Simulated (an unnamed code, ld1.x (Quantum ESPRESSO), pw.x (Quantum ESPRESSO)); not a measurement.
# From atom to crystal: RRKJ potential for carbon (C)

ld1.x (Quantum ESPRESSO) 7.5 input, shortened:

```
&input
   title='C', zed=6., rel=1, dft='PBE', iswitch=3,
   config='[He] 2s1.5 2p2.5'
 /
 &inputp
   pseudotype=2, tm=.false., rho0=0.005, lloc=-1, rcloc=1.50,
   nlcc=.true., rcore=0.75
 /
2
2S  1  0   1.50   0.00  1.05  1.05  0.0
2P  2  1   2.50   0.00  3.00  3.00  0.0
 &test
   configts(1)='2s1.5 2p2.5'
 /
```

Atomic tests: cutoffs needed: 50 Ry and 80 Ry (the cutoffs (Ry, on a coarse ladder) from which the occupation-weighted sum of valence levels, in a spherical-Bessel basis at the reference potential, stays within 10 and 1 mRy of its value at 400 Ry); ghost test: no extra level below or beside the all-electron valence levels (s, p, d, f tested) (spherical-Bessel basis up to 400 Ry, 20 bohr box); configuration tests: 1 of 7 tests not solved or not reliable.

Crystal test: bcc C in pw.x 7.5, no spin, 18³ k-points, Fermi–Dirac smearing 0.01 Ry, cutoffs 100/400 Ry. The reference is all-electron LAPW (unnamed code) with the same functional, mesh and smearing; V0 and B0 come from Birch–Murnaghan fits to the pressures at five volumes. Errors are pseudo minus all-electron; Δ is the rms difference of the E(V) curves that follow from these fits, minima aligned, over ±6 % about the mean V0. Mesh and smearing are coarse, so the numbers serve the comparison and aren't converged zero-temperature values; the lattice is a test structure that the element need not adopt.

All-electron: a0 = 2.375 Å (V0 = 6.70 Å³/atom), B0 = 182.8 GPa.

**Question.** How far does the potential miss the all-electron equation of state?

**Answer.** mean pressure error (GPa): +12.16. The pressure does not cross zero within the volumes sampled, so no fit is given. The largest radius (3.00 bohr) exceeds half the bond length (1.93 bohr), so the spheres overlap, which is one possible source of error among others. This is a poor potential for the solid. Atomic configuration tests: 1 of 7 tests not solved or not reliable.

| V (Å³/atom) | P all-electron (GPa) | P pseudo (GPa) |
| --- | --- | --- |
| 6.226 | 15.56 | 24.77 |
| 6.390 | 9.46 | 20.52 |
| 6.554 | 4.10 | 16.61 |
| 6.718 | -0.60 | 13.02 |
| 6.882 | -4.71 | 9.73 |

**Question.** At the middle volume, how do free energy and pressure move when the wave cutoff is lowered (ecutrho kept at four times it)?

**Answer.**

| cutoff (Ry) | shift of F (meV/atom) | shift of P (GPa) |
| --- | --- | --- |
| 45 | +212.5 | -14.38 |
| 60 | +57.1 | -4.93 |
| 80 | +8.4 | -0.98 |

The run at the middle volume (195 k-points, 6 iterations) took about 9.2 s on one core of a shared host (Neoverse-V2, 96 threads, 371 GiB, load 57).
